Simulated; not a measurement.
LaAs: settings compared

Launch command:

```bash
dft run input.yaml --threads 1 --pin off --max-ram 2560MiB --backend cpu --events-out ev --progress --plain --runs-dir out
```

Input:

```yaml
crystal:
  lattice:
    - [0.0, 3.015491, 3.015491]
    - [3.015491, 0.0, 3.015491]
    - [3.015491, 3.015491, 0.0]
  atoms:
    - { symbol: La, position: [0.0, 0.0, 0.0] }
    - { symbol: As, position: [0.5, 0.5, 0.5] }
  symmetry: { tolerance: 0.0003 }
kpoints:
  mp_grid: { grid: [5, 5, 5], shift: [0, 0, 0] }
magnetization:
  spin_polarized: false
scf:
  occupations: { method: gaussian, width: 0.0255 }
hamiltonian:
  pseudopotentials: { kind: paw }
  xc: pbe
basis:
  ecutwfc: 420
output:
  forces: true
  stress: true
  eigenvalues: true
```

Origin of the cell: a known structure type with other elements, at an estimated volume, so it need not be a known compound.

Output of this run (shortened):

```
Pseudopotentials: kind: paw
Pseudopotential: La, paw, valence charge 11, recommended cutoff 420 eV (normal), La.paw
Pseudopotential: As, paw, valence charge 15, recommended cutoff 420 eV (normal), As.paw
Functional definition: PBE
  exchange = pbe_x(kappa = kappa, mu = beta*pi^2/3)
  correlation = pbe_c(beta = beta)
Crystal: 2 atoms, lattice volume = 54.841 Å³
Basis set: ecut = 420 eV, 1067 PW (Γ), exchange–correlation on 60×60×60 points (8 copies of the dense FFT grid, shifted against one another)
Bands: 17, of which v1, the nominal top of the filled ones, is band 13 counted from 1 (12 counted from 0)
Symmetry: 48 space group operations
Space group: Fm-3m (ITA 225), of the structure as read, at distance tolerance 1.1e-3 Å
k-points: 10 of 125
[… 4 lines left out …]
Initial density: superposition of atomic densities (neutral atoms: chi_scale 0, normalization atom), corrected by the library's trained network
Functional: x = pbe(κ = 0.804, μ = 0.219515), c = pbe(β = 0.066725)
SCF iter   1: F=—  HF=-11109.256742 eV  Δρ=1.16e-3  dr2=1.31e-3
SCF iter   2: F=—  HF=-11109.255937 eV  Δρ=6.42e-4  dr2=4.17e-4  defer=1
SCF iter   3: F=—  HF=-11109.255835 eV  Δρ=2.63e-4  dr2=1.15e-5  defer=1
SCF iter   4: F=—  HF=-11109.255851 eV  Δρ=1.02e-4  dr2=1.61e-6  defer=1
SCF iter   5: F=-11109.255855 eV  HF=-11109.255855 eV  Δρ=7.46e-6  dr2=1.29e-8  defer=1
SCF iter   6: F=-11109.255855 eV  HF=-11109.255855 eV  Δρ=8.85e-7  dr2=1.38e-10
SCF 1 converged in 6 iterations: F = -11109.255855 eV  dr2 = 1.38e-10
SCF converged after 6 iterations
Free energy (F): -11109.255855 eV
Harris-Foulkes:  -11109.255855 eV  (|F-HF|=6.00e-11)
Internal energy: -11109.255047 eV  (E = F + TS)
E sigma→0 (E₀):  -11109.255451 eV
Entropy (-TS):   -0.000809 eV (-0.404 meV/atom)
Fermi energy:    10.599610 eV
--- Per-component energies (eV) ---
  E_band       = -244.938855
  E_kinetic    = 298.197151
  E_local      = -2167.097664  (includes V_loc(G=0)·N_el)
  E_nonlocal   = -575.078677
  E_hartree    = 1129.897271
  E_xc         = -220.332357
  E_vxc        = -229.161871  (∫ρ·V_xc dr)
  E_paw        = -7251.725108  (= ΣΔE_a)
  E_vpaw       = 168.407939  (= ΣTr[D̂ρ^β])
  E_aug_tail   = 0.000007  (compensation charges beyond the density's cutoff)
  E_ewald      = -2323.115670
  E_smearing   = -0.000809  (= −TS)
  Σ components = -11109.255855   (vs F -11109.255855, Δ=0.00e0)
--- Forces (eV/Å), atoms counted from 1 ---
  atom   1  La    -0.000000    -0.000000     0.000000
  atom   2  As     0.000000     0.000000    -0.000000
  max |Σ_I F_I| component: 0.0 eV/Å
--- Stress (GPa, compression-positive) ---
        6.361884       0.000000      -0.000000
        0.000000       6.361884      -0.000000
        0.000000       0.000000       6.361884
  P = ⅓ Tr σ = 6.3619 GPa (63.619 kbar)
```

The same input was run again with these changes:

1. `scf.algorithm` default → density_mixing
2. `kpoints.mp_grid.grid` [5, 5, 5] → [8, 8, 8]
3. `scf.algorithm` default → direct_min
4. `accuracy` default → high; `scf.occupations.method` gaussian → fermi_dirac; `scf.occupations.width` 0.0255 → 0.025

| run | end | SCF iterations | P (GPa) | max force component (eV/Å) | gap on mesh (eV) | moment (μB) | ΔE(σ→0) (meV/atom) |
| --- | --- | --- | --- | --- | --- | --- | --- |
| base | converged | 6 | 6.36 | 0.000 | none | – | 0 |
| 1 | converged | 6 | 6.36 | 0.000 | none | – | 0.00 |
| 2 | converged | 6 | 6.23 | 0.000 | none | – | -11.47 |
| 3 | converged | 6 | 6.36 | 0.000 | none | – | 0.00 |
| 4 | converged | 7 | 6.24 | 0.000 | none | – | -0.23 |

Energies are compared only where functional, datasets, charge and starting cell are the same.

Caveats of the base run: no spin-orbit coupling, though heavy elements are present; the k mesh is coarse if the cell is a metal.

The base run took 0.56 s of wall time on 1 CPU thread(s) of a shared host, from the program's own first density.
